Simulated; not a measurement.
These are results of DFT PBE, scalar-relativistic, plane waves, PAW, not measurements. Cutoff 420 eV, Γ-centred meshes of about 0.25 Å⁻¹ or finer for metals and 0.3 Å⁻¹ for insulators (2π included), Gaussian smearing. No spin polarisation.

All energies are static (0 K, no zero-point motion).

Two relaxed structures of Mg2Ga2O3:

A.

Space group P-3m1 (No. 164). a = 3.150 Å, b = 3.150 Å, c = 10.083 Å, α = 90.00°, β = 90.00°, γ = 120.00°
```
atom  site  symmetry       x       y       z
  Mg    2d       3m. 0.6667  0.3333  0.8790
  Ga    2d       3m. 0.3333  0.6667  0.5933
   O    2d       3m. 0.3333  0.6667  0.7730
   O    1a      -3m. 0.0000  0.0000  0.0000
```

B.

Space group C2/m (No. 12). a = 10.425 Å, b = 2.951 Å, c = 7.459 Å, α = 90.00°, β = 110.89°, γ = 90.00°
```json
{"atom": "Mg", "site": "4i", "symmetry": "m", "x": "0.6163", "y": "0.0000", "z": "0.4552"}
{"atom": "Ga", "site": "4i", "symmetry": "m", "x": "0.8392", "y": "0.0000", "z": "0.9320"}
{"atom": "O", "site": "4i", "symmetry": "m", "x": "0.8041", "y": "0.0000", "z": "0.6760"}
{"atom": "O", "site": "2c", "symmetry": "2/m", "x": "0.0000", "y": "0.0000", "z": "0.5000"}
```

Problem. Which form is favoured at zero pressure, and by what margin per atom?

Solution. A is lower, by 65 meV/atom. A has space group P-3m1 (No. 164), 12.4 Å³/atom and no gap on its mesh; B has space group C2/m (No. 12), 15.3 Å³/atom and no gap. Counting O atoms around Ga and Mg (those within 1.25 times the shortest such distance or 1.15 times the sum of covalent radii), A has Mg 6, Ga 1 and B has Mg 5, Ga 1. The denser one is the lower, and pressure would at first widen the difference. Both come from trial cells of a structure search, whose lowest cell (C2/m, 12.5 Å³/atom) lies 19 meV/atom below the lower of the two.

A magnetic state wasn't ruled out in cells without spin, among them P-3m1. Trial moments fell under 0.15 μB along the way in P-3m1 and C2/m; another start might hold them. A has imaginary phonons (to 103i cm⁻¹), so it is a saddle point at this level. Other cells relaxed within their symmetry can be saddle points. Some types were kept out of the candidates beforehand, so the set may lack a known form.

Wall-clock times, where recorded: PBE single point (3 runs, 7 atoms), 5.6 to 23 s each on one thread; PBE cell relaxation (3 runs, 7 to 21 atoms), 74 s to 6.2 min each on 1 to 4 threads; PBE phonon run, 6.3 min on 3 threads. They ran on Intel Xeon 6975P-C (Granite Rapids). Launch command of the longest: `dft run input.yaml --threads 3 --pin off --max-ram 7680MiB --backend cpu --events-out ev --progress --plain --runs-dir out`. The times give a sense of scale, and aren't a controlled comparison. The hosts were shared with other jobs. The program was a development build.
